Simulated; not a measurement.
# Two self-consistent states of CoPdO2

Aim: solve CoPdO2 (a cell strained and shaken away from equilibrium) from each of its saved states, at one geometry and mesh, and see which is lowest and how they differ.

All numbers below are computed with an electronic-structure code (DFT, PBE, with U_eff = 5.65 eV on Co d, plane waves, PAW).

## 1. The system as given

Cell: a = 2.828 Å, b = 2.923 Å, c = 6.150 Å, α = 105.01°, β = 103.95°, γ = 58.71°. First neighbours, in Å: Pd1: 2 O at 1.82 to 1.91; Co2: 5 O at 1.84 to 2.01; O3: 1 Pd at 1.82, 3 Co at 1.84 to 2.01; O4: 1 Pd at 1.91, 2 Co at 1.99 to 2.00.

Structure file:

```cif
data_structure
_symmetry_space_group_name_H-M 'P 1'
_symmetry_Int_Tables_number 1
_cell_length_a 2.8282
_cell_length_b 2.9232
_cell_length_c 6.1503
_cell_angle_alpha 105.012
_cell_angle_beta 103.949
_cell_angle_gamma 58.708
_cell_volume 41.62
loop_
_atom_site_label
_atom_site_type_symbol
_atom_site_fract_x
_atom_site_fract_y
_atom_site_fract_z
_atom_site_occupancy
Pd1 Pd 0.95460 0.09293 0.01065 1
Co1 Co 0.43666 0.50564 0.47847 1
O1 O 0.11699 0.08801 0.31537 1
O2 O 0.86736 0.83708 0.69176 1
```

The states: A, no atom with a moment over 0.3 μB (no spin polarisation); B, Co2 up (collinear spin). Each run reads its own saved solution as saved_state.

## 2. Run from state A

input.yaml reads:

```yaml
crystal:
  lattice:
    - [1.362268, 2.478514, -0.00775]
    - [-1.457667, 2.533593, -0.0314]
    - [0.081344, -1.718053, 5.904873]
  atoms:
    - { symbol: Pd, position: [0.954597, 0.092932, 0.010649] }
    - { symbol: Co, position: [0.436655, 0.505642, 0.478471] }
    - { symbol: O, position: [0.116992, 0.088014, 0.315368] }
    - { symbol: O, position: [0.867361, 0.837079, 0.691757] }
kpoints:
  mp_grid: { grid: [7, 7, 3], shift: [0.0, 0.5, 0.5] }
magnetization:
  spin_polarized: false
scf:
  occupations: { method: fermi_dirac, width: 0.0291 }
  lower_state_search: "off"
  max_iter: 200
hamiltonian:
  pseudopotentials: { kind: paw }
  xc: pbe
  hubbard:
    sites: [{ species: Co, l: d, u_eff: 5.65 }]
    projectors: all-electron-ortho-atomic
basis:
  ecutwfc: 420
  fft_grid_basis: typed
output:
  forces: true
  stress: true
  eigenvalues: true
  bader: true
  populations: true
  elf: true
  write_potential: true
  volumetric_format: npy
  dos:
    e_range: [-12, 8]
    de: 0.05
    projected: { site_lists: { Co: [Co], O: [O], Pd: [Pd] } }
checkpoint:
  read: saved_state
```

The program printed (excerpt; [...] marks lines left out):

```text
Warning: checkpoint.read: basis.xc_grid differs: saved 1, current 2 (points along each axis for each point of the dense box; where the key is left out runs that use forces, runs that use the stress, dielectric runs by a finite field, finite-displacement phonons, runs of [...]
Warning: RAYON_NUM_THREADS=1 ignored (pool sized by the plan → 1); use --threads N
Pd: projections on atomic orbitals take those of the free atom [Ar 3d10] 4s2 4p6 4d10, of charge +0.00 (hamiltonian.pseudopotentials.projection_atoms); the dataset's partial waves leave at most 1.0e-5 of an orbital's norm unspanned inside its sphere
Co: projections on atomic orbitals take those of the free atom [Ne] 3s2 3p6 3d7 4s2, of charge +0.00 (hamiltonian.pseudopotentials.projection_atoms); the dataset's partial waves leave at most 1.4e-6 of an orbital's norm unspanned inside its sphere
O: projections on atomic orbitals take those of the free atom [He] 2s2 2p4, of charge +0.00 (hamiltonian.pseudopotentials.projection_atoms); the dataset's partial waves leave at most 1.9e-8 of an orbital's norm unspanned inside its sphere
[...]
Pseudopotentials: kind: paw
Pseudopotential: Pd, paw, valence charge 18, recommended cutoff 420 eV (normal), Pd.paw
Pseudopotential: Co, paw, valence charge 17, recommended cutoff 420 eV (normal), Co.paw
Pseudopotential: O, paw, valence charge 6, recommended cutoff 420 eV (normal), O.paw
Functional definition: PBE
[...]
Crystal: 4 atoms, lattice volume = 41.616 Å³
Basis set: ecut = 420 eV, 813 PW (Γ), exchange–correlation on 40×40×90 points (8 copies of the dense FFT grid, shifted against one another)
Bands: 29, of which v1, the nominal top of the filled ones, is band 24 counted from 1 (23 counted from 0)
Symmetry: 1 space group operations
Space group: P1 (ITA 1), of the structure as read, at distance tolerance 3.5e-5 Å
k-points: 74 of 147 (time reversal used)
[...]
SCF iter   1: F=—  HF=-13227.274555 eV  |F-HF|=—  |Δ(HF+E_count)|=         —  Δρ=4.11e-2  dr2=4.61e-2  ethr=9.78e-5  ⟨swp⟩=1.9  Hψ=10926  notcnv=0
[...]
SCF iter  12: F=-13227.876806 eV  HF=-13227.876806 eV  |F-HF|=5.97e-8  |Δ(HF+E_count)|=   8.85e-9  Δρ=1.45e-5  dr2=7.60e-8  ethr=2.13e-10  ⟨swp⟩=6.4  Hψ=13291  notcnv=0
[...]
SCF converged after 12 iterations
Free energy (F): -13227.876806 eV
[...]
E sigma→0 (E₀):  -13227.876087 eV
Entropy (-TS):   -0.001437 eV (-0.359 meV/atom)
Fermi energy:    14.686640 eV
[...]
--- Forces (eV/Å), atoms counted from 1 ---
  atom   1  Pd     0.88670929    -0.86544330    -2.62162552
  atom   2  Co     1.96985431     0.35321957     3.47857181
  atom   3  O     -1.73561054    -0.59213356     3.38518367
  atom   4  O     -1.12096786     1.10436710    -4.24215575
[...]
--- Stress (GPa, compression-positive) ---
        0.144106       1.647436       1.034735
        1.647440       1.216827       8.054817
        1.034735       8.054816      32.614442
  P = ⅓ Tr σ = 11.3251 GPa (113.251 kbar)
--- Band table (eV; the first three rows and the last of 74) ---
[...]
Occupation matrices written to <dir>
--- Löwdin populations: 4 sites ---
  site symbol       q [e]
     0     Pd     16.9617
     1     Co     15.9345
     2      O      6.7883
     3      O      6.8571
  spilling = 0.009752 (of n_electrons = 47.000000)
--- Bader charges: 4 sites ---
  site symbol  charge [e]  shift [e]
     0     Pd      0.5515     0.0077
     1     Co      1.3534     0.0027
     2      O     -0.9497     0.0086
     3      O     -0.9552     0.0017
  estimated error of the sums over rays = 4.1e-4 e
```

Wall time 36 s (1 thread of an x86-64 CPU, shared host); peak memory 0.46 GiB.

## 3. What state A looks like

Counts of states in windows (eV from the Fermi level; tetrahedra), total and projected:

```csv
from,to,total,Co d,O p,Pd d
-8.0,-7.0,1.88,0.35,1.15,0.29
-7.0,-6.0,2.11,0.58,1.16,0.30
-6.0,-5.0,3.64,1.09,1.81,0.63
-5.0,-4.0,4.04,1.67,1.31,0.96
-4.0,-3.0,4.75,2.07,1.02,1.55
-3.0,-2.0,2.93,0.56,0.93,1.34
-2.0,-1.0,4.09,0.47,0.93,2.54
-1.0,0.0,1.80,0.16,0.51,1.01
0.0,1.0,1.43,0.54,0.28,0.45
1.0,2.0,3.40,1.88,1.07,0.27
2.0,3.0,0.11,0.04,0.04,0.02
3.0,4.0,0.03,0.00,0.00,0.00
4.0,5.0,1.20,0.02,0.12,0.12
```

Gathered by element (positive charge: electrons given up):

| element | atoms | Bader charge (e) | Bader volume (Å³) | Löwdin charge (e) |
| --- | --- | --- | --- | --- |
| Pd | 1 | +0.55 | 15.0 | +1.04 |
| Co | 1 | +1.35 | 7.9 | +1.07 |
| O | 2 | -0.96 to -0.95 | 8.6 to 10.1 | -0.86 to -0.79 |

The Löwdin projection spills 1.0 % of the electrons and depends on the orbitals chosen; where it disagrees with Bader's partition, neither is an observable.

Occupation eigenvalues of the Hubbard shells:

| atom | shell | spin | eigenvalues |
| --- | --- | --- | --- |
| Co2 | d | each | 0.35 0.36 0.99 0.99 0.99 |

## 4. State B: the run

input.yaml: that of step 2 with these lines changed.

```diff
@@ -6,4 +6,4 @@
   atoms:
-    - { symbol: Pd, position: [0.954597, 0.092932, 0.010649] }
-    - { symbol: Co, position: [0.436655, 0.505642, 0.478471] }
+    - { symbol: Pd, position: [0.954597, 0.092932, 0.010649], spin: 1.0 }
+    - { symbol: Co, position: [0.436655, 0.505642, 0.478471], spin: 3.0 }
     - { symbol: O, position: [0.116992, 0.088014, 0.315368] }
@@ -13,3 +13,3 @@
 magnetization:
-  spin_polarized: false
+  spin_polarized: true
 scf:
```

The program printed (excerpt; [...] marks lines left out):

```text
Warning: checkpoint.read: basis.xc_grid differs: saved 1, current 2 (points along each axis for each point of the dense box; where the key is left out runs that use forces, runs that use the stress, dielectric runs by a finite field, finite-displacement phonons, runs of [...]
Warning: RAYON_NUM_THREADS=1 ignored (pool sized by the plan → 1); use --threads N
Pd: projections on atomic orbitals take those of the free atom [Ar 3d10] 4s2 4p6 4d10, of charge +0.00 (hamiltonian.pseudopotentials.projection_atoms); the dataset's partial waves leave at most 1.0e-5 of an orbital's norm unspanned inside its sphere
Co: projections on atomic orbitals take those of the free atom [Ne] 3s2 3p6 3d7 4s2, of charge +0.00 (hamiltonian.pseudopotentials.projection_atoms); the dataset's partial waves leave at most 1.4e-6 of an orbital's norm unspanned inside its sphere
[...]
Fermi energy:    14.488267 eV
[...]
--- Forces (eV/Å), atoms counted from 1 ---
  atom   1  Pd     0.92518947    -0.98692717    -2.91934383
  atom   2  Co     1.01894607     0.10727217     3.11618891
  atom   3  O     -1.12003689    -0.03670657     1.16674155
  atom   4  O     -0.82410080     0.91635571    -1.36375937
[...]
--- Stress (GPa, compression-positive) ---
       21.010447      -0.772256       1.559267
       -0.771802      22.747177       2.862014
        1.559320       2.862033      44.496194
  P = ⅓ Tr σ = 29.4179 GPa (294.179 kbar)
--- Band table (eV; the first three rows and the last of 148) ---
[...]
Occupation matrices written to <dir>
--- Löwdin populations: 4 sites ---
  site symbol       q [e]    m [muB]
     0     Pd     16.8951    -0.2180
     1     Co     15.7742     2.4412
     2      O      6.9181    -0.0352
     3      O      6.9244    -0.1839
  spilling = 0.010386 (of n_electrons = 47.000000)
--- Bader charges: 4 sites ---
  site symbol  charge [e]  shift [e]    m [muB]
     0     Pd      0.5940     0.0077    -0.2216
     1     Co      1.4067     0.0022     2.4506
     2      O     -1.0193     0.0080    -0.0414
     3      O     -0.9813     0.0018    -0.1672
  estimated error of the sums over rays = 3.8e-4 e
```

It took 51 s on 1 thread of an x86-64 CPU, shared host; peak memory 0.52 GiB.

## 5. What state B looks like

States per cell by energy window, from dos.tsv and pdos.tsv (tetrahedra; eV from the Fermi level):

| from | to | total | up | down | Co d | O p | Pd d |
| --- | --- | --- | --- | --- | --- | --- | --- |
| -8.0 | -7.0 | 2.70 | 1.56 | 1.13 | 0.87 | 1.36 | 0.35 |
| -7.0 | -6.0 | 2.34 | 1.46 | 0.89 | 0.98 | 1.01 | 0.27 |
| -6.0 | -5.0 | 3.15 | 1.54 | 1.60 | 1.10 | 1.31 | 0.62 |
| -5.0 | -4.0 | 3.64 | 1.79 | 1.85 | 0.96 | 1.44 | 1.11 |
| -4.0 | -3.0 | 3.79 | 2.31 | 1.48 | 1.03 | 1.04 | 1.60 |
| -3.0 | -2.0 | 3.85 | 1.66 | 2.20 | 1.12 | 1.08 | 1.51 |
| -2.0 | -1.0 | 3.59 | 1.65 | 1.95 | 0.41 | 1.12 | 1.91 |
| -1.0 | 0.0 | 2.82 | 1.55 | 1.27 | 0.28 | 1.15 | 1.24 |
| 0.0 | 1.0 | 1.65 | 1.18 | 0.47 | 0.16 | 0.72 | 0.63 |
| 1.0 | 2.0 | 0.42 | 0.34 | 0.07 | 0.02 | 0.14 | 0.20 |
| 2.0 | 3.0 | 0.76 | 0.00 | 0.76 | 0.68 | 0.03 | 0.01 |
| 3.0 | 4.0 | 1.49 | 0.00 | 1.49 | 1.10 | 0.16 | 0.03 |
| 4.0 | 5.0 | 1.41 | 0.44 | 0.98 | 0.62 | 0.21 | 0.07 |

By element, from the tables in the log (a charge is positive for electrons lost):

| element | atoms | Bader charge (e) | Bader volume (Å³) | Löwdin charge (e) | Bader moment, size (μB) |
| --- | --- | --- | --- | --- | --- |
| Pd | 1 | +0.59 | 14.9 | +1.11 | 0.22 |
| Co | 1 | +1.41 | 7.7 | +1.23 | 2.45 |
| O | 2 | -1.02 to -0.98 | 8.8 to 10.2 | -0.92 | 0.04 to 0.17 |

The Löwdin projection spills 1.0 % of the electrons and depends on the orbitals chosen; where it disagrees with Bader's partition, neither is an observable.

Eigenvalues of the corrected shells' occupation matrices:

```
atom  shell  spin               eigenvalues
 Co2      d    up  0.89 0.96 0.99 0.99 1.00
 Co2      d  down  0.06 0.15 0.20 0.99 0.99
```

The main site moments: Co2 up.

## 6. Comparison

| state | free energy (meV/atom) | largest site moment (μB) | size of the net moment (μB/cell) | gap (eV) | pressure (GPa) | largest force (eV/Å) | SCF cycles |
| --- | --- | --- | --- | --- | --- | --- | --- |
| A | 95.8 | – | – | metal | 11.3 | 4.52 | 12 |
| B | 0.0 | 2.45 | 2.02 | metal | 29.4 | 3.28 | 20 |

What this shows: State B wins by 95.8 meV per atom over A. At the same volume their pressures differ by 18.1 GPa, the state with the larger moments having the higher pressure, so it wants the larger volume, as magnetism tends to expand a lattice. Not all runs allow spin: where it is off, the gap in energy is mostly the cost of forbidding moments, not two ends of one search.

Limits of this run: an odd count of electrons without spin polarisation forces a partly filled band; the k mesh is coarse if the cell is a metal.
